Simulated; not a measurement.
**YN, relaxed from a wurtzite start to space group P6_3/mmc (read at 0.02 Å)**

Level of theory: DFT, PBEsol, scalar-relativistic, no spin polarisation; plane waves to 420 eV with PAW datasets, 10×10×6 k-mesh, Gaussian smearing of 0.05 eV; PAW files: the program's generated set soft_2.

```
Y N
1.0
     3.98908    0.00000    0.00000
    -1.99454    3.45465    0.00000
     0.00000    0.00000    4.86581
Y N
2 2
Direct
  0.66667 0.33333 0.06260
  0.33333 0.66667 0.56260
  0.66667 0.33333 0.56260
  0.33333 0.66667 0.06260
```

The start was a prototype's sites filled with these elements. The Crystallography Open Database lists the compound in space group Fm-3m (rock salt), so this is a trial structure.

Cell and atoms are those of this level's equilibrium.

Elastic constants come from the stress of slightly strained cells with relaxed atoms, in GPa, Voigt order xx, yy, zz, yz, xz, xy in the Cartesian frame of the vectors above.

```
183.2 146.6  72.4   0.0   0.0   0.0
146.6 183.2  72.4   0.0   0.0   0.0
 72.4  72.4 301.9   0.0   0.0   0.0
  0.0   0.0   0.0  99.6   0.0   0.0
  0.0   0.0   0.0   0.0  99.6   0.0
  0.0   0.0   0.0   0.0   0.0  18.3
```

Question: Work out the Voigt, Reuss and Hill moduli.

Answer: Voigt: K = (C11 + C22 + C33 + 2(C12 + C13 + C23))/9 = 139 GPa, G = (C11 + C22 + C33 − C12 − C13 − C23 + 3(C44 + C55 + C66))/15 = 69 GPa. Reuss, from the compliances S = C⁻¹: K = 138 GPa, G = 36 GPa. Hill means: K = 139 GPa, G = 52 GPa.

Question: And Young's modulus, Poisson's ratio, Pugh's ratio and the anisotropy?

Answer: E = 9KG/(3K + G) = 139 GPa, ν = (3K − 2G)/(6K + 2G) = 0.33, K/G = 2.65 (over the 1.75 that Pugh's rule, made for metals, takes as the line between brittle and ductile), universal anisotropy index 5G_V/G_R + K_V/K_R − 6 = 4.5. The eigenvalues of C are 18.3, 37, 100, 100, 213, 419 GPa, all positive.

Question: What sound velocities and Debye temperature follow for a polycrystal?

Answer: With a density of 5.097 g/cm³ (mean mass 51.5 u, 16.76 Å³/atom), K = 138.7 and G = 52.4 GPa from the unrounded constants, v_l = √((K + 4G/3)/ρ) = 6400 m/s and v_t = √(G/ρ) = 3210 m/s. The mean [(1/v_l³ + 2/v_t³)/3]^(−1/3) is 3590 m/s, and θ_D = (ħ/k_B)(6π²/V)^(1/3) v_m ≈ 420 K, with V the volume an atom. This is the low-temperature, elastic estimate.

The equation of state, an independent route, gives B0 = 138 GPa; its match is the Reuss value, 138 GPa, which holds for uniform pressure.

Kohn–Sham gaps of semilocal functionals lie under measured ones, often by a third or more. For this crystal the k-mesh misses a band edge: under PBEsol at the relaxed cell a band path gives a gap of 0.61 eV where the mesh alone gives 0.69 eV, so gaps on the mesh are upper bounds.

Wall times with 4 atoms in the input, where recorded: PBEsol fixed-volume relaxation (4 runs), 9.4 to 10 s each; PBEsol single point, 19 s; PBEsol elastic-constant run, 2.3 min. They ran on 4 threads (processor not recorded). This isn't a like-for-like benchmark. The program was a development build.
